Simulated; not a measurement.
A generator proposed this cell of CsAs.

```yaml
crystal:
  lattice:
    - [4.30957, 0.00000, 0.00000]
    - [-2.15478, 3.73219, 0.00000]
    - [0.00000, 0.00000, 5.33973]
  atoms:
    - { symbol: Cs, position: [0.00000, 0.00000, 0.00000] }
    - { symbol: As, position: [0.00000, 0.00000, 0.50000] }
```

Computed with DFT PBE, scalar-relativistic, plane waves, PAW. Cutoff 420 eV; k points 6×6×4 on the computed 2-atom cell (Γ-centred); Gaussian smearing, width 0.10 eV; no spin polarisation.

Energies over the elements count from the elements' standard structures at the same level, with no fitted energy shifts.

Question: Estimate its pressure, forces and energy as it stands.

Answer: The pressure is 5.1 GPa (the mean over three directions, positive in compression), the largest force is 0.00 eV/Å (symmetry fixes the atoms), and the energy is +1.36 eV/atom against the elements. The shortest distance is 2.67 Å.

Question: How much does it gain on relaxing, and where does it end?

Answer: Relaxing gains about 0.65 eV/atom (the start's value is from the coarse mesh, so the gain is rough) in 18 ionic steps and ends at +0.70 eV/atom on the finer mesh. The symmetry stays P6/mmm (No. 191). The volume per atom shrinks by 6.9 %, from 42.9 to 40.0 Å³. The shortest distance goes from 2.67 Å (Cs–As) to 3.36 Å (Cs–As). The ratio c/a of the conventional cell changes by a factor of 1.46. Conventional cell: a = 3.705 Å, c = 6.725 Å. Cs has 2 As at 3.36 Å and 6 Cs at 3.71 Å; As is surrounded by 2 Cs at 3.36 Å and 6 As at 3.71 Å.

The last run used an 18×18×8 mesh (in the run's order of axes) for its 2-atom cell and Gaussian smearing of 0.10 eV. The reference form of As is held partly by dispersion forces, which this level lacks. The relaxation can't lower the symmetry of the start. Symmetry constrained the relaxation, so the result can be a saddle point. Another cell of CsAs relaxed alike, in P4/nmm, lies 0.80 eV/atom lower, so this cell isn't the stable form at this level.

Wall times, where recorded: PBE single point (2 atoms), 1.5 s; PBE cell relaxation (3 runs, 2 to 4 atoms), 17 to 93 s each. They ran on one thread of Intel Xeon 6975P-C (Granite Rapids). Launch command: `dft run input.yaml --threads 1 --pin off --max-ram 2560MiB --backend cpu --events-out ev --progress --plain --runs-dir out`. This isn't a like-for-like benchmark. The hosts were shared, and the program was a development build.
